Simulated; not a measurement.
# NiS2: how the settings move a single-point run

Question: which choices in the input matter for NiS2? The cell is built on a prototype (CdCl2 type) and needn't be the phase found in nature.

Program: an electronic-structure code. Level of theory: reference: DFT, HSE06, plane waves, PAW. These are calculated values, not measurements.

4 further runs of the same task are left out: 1 for a known fault of the program, 3 that didn't finish.

### 1 The system as given

The structure is trigonal, space group R-3m (No. 166). Conventional cell: a = 3.310 Å, b = 3.310 Å, c = 15.934 Å, α = 90.00°, β = 90.00°, γ = 120.00°. Around Ni (site symmetry -3m) lie 6 S at 2.25 Å. Around S (site symmetry 3m) lie 3 Ni at 2.25 Å.

Structure file:

```xyz
3
Lattice="1.6551 0.9556 5.3112 -1.6551 0.9556 5.3112 0.0000 -1.9111 5.3112" Properties=species:S:1:pos:R:3 pbc="T T T"
Ni    0.0000    0.0000    0.0000
S     0.0000    0.0000    4.1327
S     0.0000    0.0000   11.8010
```

### 2 The reference run

Contents of input.yaml:

```yaml
crystal:
  lattice:
    - [1.6550653282, 0.9555524128, 5.3112369122]
    - [-1.6550653282, 0.9555524128, 5.3112369122]
    - [0.0, -1.9111048255, 5.3112369122]
  atoms:
    - { symbol: Ni, position: [0.0, 0.0, 0.0] }
    - { symbol: S, position: [0.2593667116, 0.2593667116, 0.2593667116] }
    - { symbol: S, position: [0.7406332884, 0.7406332884, 0.7406332884] }
kpoints:
  mp_grid: { grid: [4, 4, 4] }
hamiltonian:
  xc: hse06
scf:
  occupations: { method: fermi_dirac, width: 0.02 }
  n_extra_bands: 4
output:
  forces: true
  stress: true
  eigenvalues: true
```

Launch:

```bash
$ dft run input.yaml --threads 4 --pin off --max-ram 3686MiB --backend cpu --events-out ev --progress --plain --runs-dir out
```

Output, cut to the lines that bear on the results:

```text
Warning: output.stress: scf.convergence.dr2_threshold = 1e-7 eV (the SCF's general default) is looser than the 3e-10 eV advised for a printed stress (1e-10 eV for each atom of the cell: 3). What an SCF threshold leaves in a stress goes as its square root, and in the free energy as the [...]
Warning: output.stress: scf.exx.energy_threshold = 1e-6 eV is looser than the 3e-8 eV advised for a stress under a hybrid functional (1e-8 eV for each atom of the cell: 3). Every SCF of the exchange loop can meet its threshold on dr2 while the loop round them stops early: no threshold on [...]
Warning: RAYON_NUM_THREADS=4 ignored (pool sized by the plan → 4); use --threads N
[...]
scf.n_extra_bands = 4 over 15 filled bands (N_el = 30.0): the run solves 19 bands
[...]
Pseudopotentials: kind: paw
Pseudopotential: Ni, paw, valence charge 18, recommended cutoff 420 eV (normal), Ni.paw
Pseudopotential: S, paw, valence charge 6, recommended cutoff 420 eV (normal), S.paw
Functional definition: HSE06
[...]
Crystal: 3 atoms, lattice volume = 50.398 Å³
Basis set: ecut = 420 eV, 1019 PW (Γ), FFT grids on a1−a3, a2−a3, a3, exchange–correlation on 48×48×80 points (8 copies of the dense FFT grid, shifted against one another)
Bands: 19, of which v1, the nominal top of the filled ones, is band 15 counted from 1 (14 counted from 0)
Symmetry: 12 space group operations
Space group: R-3m (ITA 166), of the structure as read, at distance tolerance 3.7e-5 Å
k-points: 13 of 64
[...]
SCF iter   1: F=—  HF=-7644.492026 eV  |F-HF|=—  |Δ(HF+E_count)|=         —  Δρ=1.56e-2  dr2=9.63e-2  ethr=1.77e-3  ⟨swp⟩=10.2  Hψ=1202  notcnv=0
[...]
Frozen-core exchange: fock
[...]
SCF 2 stopped early in 7 iterations: F = -7643.437257 eV  dr2 = 6.84e-6
[...]
hybrid outer 1: dexx = +5.853e-2 eV, tail = 1.27e-4 eV
[...]
Frozen-core exchange: fock
[...]
hybrid outer 2: dexx = +1.467e-6 eV, tail = 1.42e-7 eV, Δε = 5.59e-3 eV (about 2.34e-4 eV left of the loop's levels), ΔF = 2.63e-3 eV/Å (tail 1.46e-3)
[...]
Frozen-core exchange: fock
[...]
SCF iter   4: F=-7643.437099 eV  HF=-7643.437099 eV  |F-HF|=2.38e-10  |Δ(HF+E_count)|=   1.17e-9  Δρ=9.46e-7  dr2=2.90e-10  ethr=1.07e-11  ⟨swp⟩=3.2  Hψ=485  notcnv=0  defer=3
[...]
hybrid outer 3: dexx = +6.423e-9 eV, tail = 7.64e-10 eV, Δε = 2.59e-4 eV (about 3.78e-5 eV left of the loop's levels), ΔF = 1.76e-5 eV/Å (tail 1.18e-4)
hybrid SCF converged: 3 outer / 17 inner (+10 warm-up), last move |dexx| = 6.42e-9 eV, tail = 7.64e-10 eV
Stability not checked: this state was not tested for a lower state beside it, because the functional holds exact exchange (a hybrid, or Hartree-Fock), whose exchange loop this test does not read (fock_operator; see scf.lower_state_search)
Free energy (F): -7643.437099 eV
Frozen-core exchange: fock
[...]
E sigma→0 (E₀):  -7643.436254 eV
Entropy (-TS):   -0.001691 eV (-0.564 meV/atom)
Fermi energy:    8.665284 eV
[...]
--- Forces (eV/Å), atoms counted from 1 ---
  atom   1  Ni     0.00000000     0.00000000    -0.00000000
  atom   2  S     -0.00000000     0.00000000     0.19621150
  atom   3  S      0.00000000    -0.00000000    -0.19621150
[...]
--- Stress (GPa, compression-positive) ---
       -0.511598      -0.000000       0.000000
       -0.000000      -0.511598       0.000000
        0.000000       0.000000      -0.047301
  P = ⅓ Tr σ = -0.3568 GPa (-3.568 kbar)
--- Band table (eV; the first three rows and the last of 13) ---
  k-point 0: bands = ["-102.1642", "-60.9409", "-60.9409", "-60.8459", "-8.6009", "-5.5647", "1.1059", "2.6707", "2.6707", "3.9926", "3.9926", "4.9644", "8.1389", "8.1389", "8.8521", "10.4634", "10.4634", "14.9311", "16.7482"]
[...]
```

It took 24 s on 4 threads of an x86-64 CPU, shared host; peak memory 0.8 GiB.

### 3 Changing settings: exchange pbe, correlation pbe, coeff 0.15, omega 0.1

input.yaml, as its differences from that of step 2:

```diff
@@ -12,3 +12,3 @@
 hamiltonian:
-  xc: hse06
+  xc: { exchange: pbe, correlation: pbe, exx: { coeff: 0.15, omega: 0.1 } }
 scf:
```

Launch:

```bash
$ dft run input.yaml --threads 4 --pin off --max-ram 3686MiB --backend cpu --events-out ev --progress --plain --runs-dir out
```

Output, cut to the lines that bear on the results:

```text
Warning: output.stress: scf.convergence.dr2_threshold = 1e-7 eV (the SCF's general default) is looser than the 3e-10 eV advised for a printed stress (1e-10 eV for each atom of the cell: 3). What an SCF threshold leaves in a stress goes as its square root, and in the free energy as the [...]
Warning: output.stress: scf.exx.energy_threshold = 1e-6 eV is looser than the 3e-8 eV advised for a stress under a hybrid functional (1e-8 eV for each atom of the cell: 3). Every SCF of the exchange loop can meet its threshold on dr2 while the loop round them stops early: no threshold on [...]
Warning: RAYON_NUM_THREADS=4 ignored (pool sized by the plan → 4); use --threads N
[...]
scf.n_extra_bands = 4 over 15 filled bands (N_el = 30.0): the run solves 19 bands
[...]
Pseudopotentials: kind: paw
Pseudopotential: Ni, paw, valence charge 18, recommended cutoff 420 eV (normal), Ni.paw
Pseudopotential: S, paw, valence charge 6, recommended cutoff 420 eV (normal), S.paw
Functional definition: unnamed
[...]
Crystal: 3 atoms, lattice volume = 50.398 Å³
[...]
hybrid outer 4: dexx = +2.807e-11 eV, tail = 1.06e-10 eV, Δε = 4.22e-5 eV (about 7.08e-6 eV left of the loop's levels), ΔF = 1.31e-5 eV/Å (tail 4.08e-5)
hybrid SCF converged: 4 outer / 27 inner (+10 warm-up), last move |dexx| = 2.81e-11 eV, tail = 1.06e-10 eV
Stability not checked: this state was not tested for a lower state beside it, because the functional holds exact exchange (a hybrid, or Hartree-Fock), whose exchange loop this test does not read (fock_operator; see scf.lower_state_search)
Free energy (F): -7643.817526 eV
Frozen-core exchange: fock
[...]
E sigma→0 (E₀):  -7643.816680 eV
Entropy (-TS):   -0.001692 eV (-0.564 meV/atom)
Fermi energy:    8.683616 eV
[...]
--- Forces (eV/Å), atoms counted from 1 ---
  atom   1  Ni     0.00000000     0.00000000    -0.00000000
  atom   2  S     -0.00000000     0.00000000     0.12458716
  atom   3  S      0.00000000    -0.00000000    -0.12458716
[...]
--- Stress (GPa, compression-positive) ---
        1.126181      -0.000000       0.000000
       -0.000000       1.126181      -0.000000
        0.000000      -0.000000       0.406951
  P = ⅓ Tr σ = 0.8864 GPa (8.864 kbar)
--- Band table (eV; the first three rows and the last of 13) ---
  k-point 0: bands = ["-99.6485", "-59.0737", "-59.0737", "-58.9919", "-7.9170", "-4.9898", "1.5646", "3.1288", "3.1288", "4.6412", "4.6412", "5.6147", "8.2273", "8.2273", "8.9509", "10.4655", "10.4655", "14.8416", "16.5979"]
[...]
```

It took 25 s on 4 threads, shared host; peak memory 0.8 GiB.

Total energies don't compare across a change of functional; the pressure goes from -0.4 to 0.9 GPa and the largest force goes from 0.20 to 0.12 eV/Å. At this fixed cell a higher pressure means that this functional prefers a larger volume than the reference.

### 4 Changed: singularity none

input.yaml, as its differences from that of step 2:

```diff
@@ -16,2 +16,3 @@
   n_extra_bands: 4
+  exx: { singularity: none }
 output:
```

Launch:

```bash
$ dft run input.yaml --threads 4 --pin off --max-ram 3686MiB --backend cpu --events-out ev --progress --plain --runs-dir out
```

Output, cut to the lines that bear on the results:

```text
Warning: output.stress: scf.convergence.dr2_threshold = 1e-7 eV (the SCF's general default) is looser than the 3e-10 eV advised for a printed stress (1e-10 eV for each atom of the cell: 3). What an SCF threshold leaves in a stress goes as its square root, and in the free energy as the [...]
Warning: output.stress: scf.exx.energy_threshold = 1e-6 eV is looser than the 3e-8 eV advised for a stress under a hybrid functional (1e-8 eV for each atom of the cell: 3). Every SCF of the exchange loop can meet its threshold on dr2 while the loop round them stops early: no threshold on [...]
Warning: RAYON_NUM_THREADS=4 ignored (pool sized by the plan → 4); use --threads N
[...]
scf.n_extra_bands = 4 over 15 filled bands (N_el = 30.0): the run solves 19 bands
[...]
Pseudopotentials: kind: paw
Pseudopotential: Ni, paw, valence charge 18, recommended cutoff 420 eV (normal), Ni.paw
Pseudopotential: S, paw, valence charge 6, recommended cutoff 420 eV (normal), S.paw
Functional definition: HSE06
[...]
Crystal: 3 atoms, lattice volume = 50.398 Å³
[...]
hybrid outer 3: dexx = +6.410e-9 eV, tail = 6.18e-10 eV, Δε = 2.60e-4 eV (about 3.43e-5 eV left of the loop's levels), ΔF = 1.88e-5 eV/Å (tail 1.07e-4)
hybrid SCF converged: 3 outer / 17 inner (+10 warm-up), last move |dexx| = 6.41e-9 eV, tail = 6.18e-10 eV
Stability not checked: this state was not tested for a lower state beside it, because the functional holds exact exchange (a hybrid, or Hartree-Fock), whose exchange loop this test does not read (fock_operator; see scf.lower_state_search)
Free energy (F): -7643.441168 eV
Frozen-core exchange: fock
[...]
E sigma→0 (E₀):  -7643.440322 eV
Entropy (-TS):   -0.001691 eV (-0.564 meV/atom)
Fermi energy:    8.665914 eV
[...]
--- Forces (eV/Å), atoms counted from 1 ---
  atom   1  Ni     0.00000000     0.00000000     0.00000000
  atom   2  S     -0.00000000     0.00000000     0.19662104
  atom   3  S      0.00000000    -0.00000000    -0.19662104
[...]
--- Stress (GPa, compression-positive) ---
       -0.608602      -0.000000       0.000000
       -0.000000      -0.608602       0.000000
        0.000000       0.000000      -0.049636
  P = ⅓ Tr σ = -0.4223 GPa (-4.223 kbar)
--- Band table (eV; the first three rows and the last of 13) ---
  k-point 0: bands = ["-102.1641", "-60.9406", "-60.9406", "-60.8458", "-8.6010", "-5.5646", "1.1057", "2.6704", "2.6704", "3.9925", "3.9925", "4.9648", "8.1373", "8.1373", "8.8518", "10.4655", "10.4655", "14.9319", "16.7484"]
[...]
```

Wall time 24 s (4 threads of an x86-64 CPU, shared host); peak memory 0.8 GiB.

The run with the changed singularity converges; its total energy is not set against the reference here.

### 5 Changing settings: exchange pbe, correlation pbe, coeff 0.05, omega 0.5

input.yaml, as its differences from that of step 2:

```diff
@@ -12,3 +12,3 @@
 hamiltonian:
-  xc: hse06
+  xc: { exchange: pbe, correlation: pbe, exx: { coeff: 0.05, omega: 0.5 } }
 scf:
```

Launch:

```bash
$ dft run input.yaml --threads 4 --pin off --max-ram 3686MiB --backend cpu --events-out ev --progress --plain --runs-dir out
```

Output, cut to the lines that bear on the results:

```text
Warning: output.stress: scf.convergence.dr2_threshold = 1e-7 eV (the SCF's general default) is looser than the 3e-10 eV advised for a printed stress (1e-10 eV for each atom of the cell: 3). What an SCF threshold leaves in a stress goes as its square root, and in the free energy as the [...]
Warning: output.stress: scf.exx.energy_threshold = 1e-6 eV is looser than the 3e-8 eV advised for a stress under a hybrid functional (1e-8 eV for each atom of the cell: 3). Every SCF of the exchange loop can meet its threshold on dr2 while the loop round them stops early: no threshold on [...]
Warning: RAYON_NUM_THREADS=4 ignored (pool sized by the plan → 4); use --threads N
[...]
scf.n_extra_bands = 4 over 15 filled bands (N_el = 30.0): the run solves 19 bands
[...]
Pseudopotentials: kind: paw
Pseudopotential: Ni, paw, valence charge 18, recommended cutoff 420 eV (normal), Ni.paw
Pseudopotential: S, paw, valence charge 6, recommended cutoff 420 eV (normal), S.paw
Functional definition: unnamed
[...]
Crystal: 3 atoms, lattice volume = 50.398 Å³
[...]
hybrid outer 2: dexx = +2.205e-10 eV, tail = 3.57e-11 eV, Δε = 2.19e-4 eV (about 4.09e-6 eV left of the loop's levels), ΔF = 7.20e-5 eV/Å (tail 1.32e-5)
hybrid SCF converged: 2 outer / 14 inner (+10 warm-up), last move |dexx| = 2.20e-10 eV, tail = 3.57e-11 eV
Stability not checked: this state was not tested for a lower state beside it, because the functional holds exact exchange (a hybrid, or Hartree-Fock), whose exchange loop this test does not read (fock_operator; see scf.lower_state_search)
Free energy (F): -7644.255097 eV
Frozen-core exchange: fock
[...]
E sigma→0 (E₀):  -7644.253918 eV
Entropy (-TS):   -0.002359 eV (-0.786 meV/atom)
Fermi energy:    8.578863 eV
[...]
--- Forces (eV/Å), atoms counted from 1 ---
  atom   1  Ni     0.00000000    -0.00000000     0.00000000
  atom   2  S     -0.00000000    -0.00000000    -0.01492873
  atom   3  S      0.00000000     0.00000000     0.01492873
[...]
--- Stress (GPa, compression-positive) ---
        3.562105      -0.000000       0.000000
       -0.000000       3.562105      -0.000000
        0.000000      -0.000000       1.110916
  P = ⅓ Tr σ = 2.7450 GPa (27.450 kbar)
--- Band table (eV; the first three rows and the last of 13) ---
  k-point 0: bands = ["-96.7408", "-56.8110", "-56.8110", "-56.7596", "-6.8194", "-4.0230", "2.3721", "3.8788", "3.8788", "5.6852", "5.6852", "6.6072", "8.5367", "8.5367", "9.0042", "10.3260", "10.3260", "14.5165", "16.1931"]
[...]
```

Run time: 19 s. Hardware: 4 threads of an x86-64 CPU, shared host; peak memory 0.81 GiB.

Total energies don't compare across a change of functional; the pressure goes from -0.4 to 2.7 GPa and the largest force goes from 0.20 to 0.01 eV/Å. At this fixed cell a higher pressure means that this functional prefers a larger volume than the reference.

### 6 Changed: exchange pbe, correlation pbe, coeff 0.3, omega 0.2078

input.yaml, as its differences from that of step 2:

```diff
@@ -12,3 +12,6 @@
 hamiltonian:
-  xc: hse06
+  xc:
+    exchange: pbe
+    correlation: pbe
+    exx: { coeff: 0.3, omega: 0.2078 }
 scf:
```

Launch:

```bash
$ dft run input.yaml --threads 4 --pin off --max-ram 3686MiB --backend cpu --events-out ev --progress --plain --runs-dir out
```

Output, cut to the lines that bear on the results:

```text
Warning: output.stress: scf.convergence.dr2_threshold = 1e-7 eV (the SCF's general default) is looser than the 3e-10 eV advised for a printed stress (1e-10 eV for each atom of the cell: 3). What an SCF threshold leaves in a stress goes as its square root, and in the free energy as the [...]
Warning: output.stress: scf.exx.energy_threshold = 1e-6 eV is looser than the 3e-8 eV advised for a stress under a hybrid functional (1e-8 eV for each atom of the cell: 3). Every SCF of the exchange loop can meet its threshold on dr2 while the loop round them stops early: no threshold on [...]
Warning: RAYON_NUM_THREADS=4 ignored (pool sized by the plan → 4); use --threads N
[...]
scf.n_extra_bands = 4 over 15 filled bands (N_el = 30.0): the run solves 19 bands
[...]
Pseudopotentials: kind: paw
Pseudopotential: Ni, paw, valence charge 18, recommended cutoff 420 eV (normal), Ni.paw
Pseudopotential: S, paw, valence charge 6, recommended cutoff 420 eV (normal), S.paw
Functional definition: unnamed
[...]
Crystal: 3 atoms, lattice volume = 50.398 Å³
[...]
hybrid outer 3: dexx = +2.091e-8 eV, tail = 4.18e-10 eV, Δε = 4.53e-4 eV (about 3.03e-5 eV left of the loop's levels), ΔF = 4.19e-5 eV/Å (tail 8.97e-5)
hybrid SCF converged: 3 outer / 17 inner (+10 warm-up), last move |dexx| = 2.09e-8 eV, tail = 4.18e-10 eV
Stability not checked: this state was not tested for a lower state beside it, because the functional holds exact exchange (a hybrid, or Hartree-Fock), whose exchange loop this test does not read (fock_operator; see scf.lower_state_search)
Free energy (F): -7643.272926 eV
Frozen-core exchange: fock
[...]
E sigma→0 (E₀):  -7643.272076 eV
Entropy (-TS):   -0.001701 eV (-0.567 meV/atom)
Fermi energy:    8.695356 eV
[...]
--- Forces (eV/Å), atoms counted from 1 ---
  atom   1  Ni     0.00000000     0.00000000     0.00000000
  atom   2  S     -0.00000000     0.00000000     0.23934313
  atom   3  S      0.00000000    -0.00000000    -0.23934313
[...]
--- Stress (GPa, compression-positive) ---
       -1.423044      -0.000000       0.000000
       -0.000000      -1.423044       0.000000
        0.000000       0.000000      -0.309917
  P = ⅓ Tr σ = -1.0520 GPa (-10.520 kbar)
--- Band table (eV; the first three rows and the last of 13) ---
  k-point 0: bands = ["-103.5136", "-61.9641", "-61.9641", "-61.8645", "-9.0123", "-5.9197", "0.7867", "2.3282", "2.3282", "3.6211", "3.6211", "4.5616", "8.0469", "8.0469", "8.8095", "10.5059", "10.5059", "15.0235", "16.8727"]
[...]
```

Run time: 23 s. Hardware: 4 threads of an x86-64 CPU, shared host; peak memory 0.81 GiB.

After a change of functional the difference of the totals has no physical meaning; the pressure goes from -0.4 to -1.1 GPa and the largest force goes from 0.20 to 0.24 eV/Å. At this fixed cell a lower pressure means that this functional prefers a smaller volume than the reference.

### 7 Side by side

| run | ending | energy change | pressure (GPa) | gap (eV) | force (eV/Å) | cycles | time |
| --- | --- | --- | --- | --- | --- | --- | --- |
| reference | converged | - | -0.4 | 0.00 | 0.20 | 27 | 24 s |
| 1: exchange pbe, correlation pbe, coeff 0.15, omega 0.1 | converged | not comparable | 0.9 | 0.00 | 0.12 | 37 | 25 s |
| 2: singularity none | converged | - | -0.4 | 0.00 | 0.20 | 27 | 24 s |
| 3: exchange pbe, correlation pbe, coeff 0.05, omega 0.5 | converged | not comparable | 2.7 | 0.00 | 0.01 | 24 | 19 s |
| 4: exchange pbe, correlation pbe, coeff 0.3, omega 0.2078 | converged | not comparable | -1.1 | 0.00 | 0.24 | 27 | 23 s |

Residual by cycle in the longest SCF loop of each run; runs are numbered as in the table. The quantity is the density residual dr2, in eV.

| cycle | reference | run 1 | run 2 | run 3 | run 4 |
| --- | --- | --- | --- | --- | --- |
| 1 | 0.0963 | 3.7e-5 | 0.0963 | 0.0122 | 0.0959 |
| 2 | 2.2 | 1.3e-6 | 2.2 | 0.0248 | 2.2 |
| 3 | 0.0115 | 1.5e-6 | 0.0115 | 0.00165 | 0.0113 |
| 4 | 8.1e-4 | 4.2e-8 | 8.1e-4 | 3.4e-5 | 7.9e-4 |
| 5 | 6.9e-4 | 1.6e-8 | 6.9e-4 | 1.1e-5 | 6.5e-4 |
| 6 | 9.0e-6 | 1.0e-8 | 9.0e-6 | 1.4e-5 | 1.0e-5 |
| 7 | 1.3e-6 | 1.3e-9 | 1.3e-6 | 2.4e-6 | 1.3e-6 |
| 8 | 1.8e-7 | 1.3e-9 | 1.8e-7 | 1.9e-5 | 1.8e-7 |
| 9 | 2.7e-9 | 2.0e-9 | 2.7e-9 | 2.4e-6 | 2.3e-9 |
| 10 | 1.8e-10 | 2.7e-8 | 1.8e-10 | 2.0e-7 | 1.7e-10 |
| 11 | - | 4.0e-10 | - | 4.8e-8 | - |

**Reading.** The reference has no spin polarisation; with Ni present, a magnetic state may lie lower.
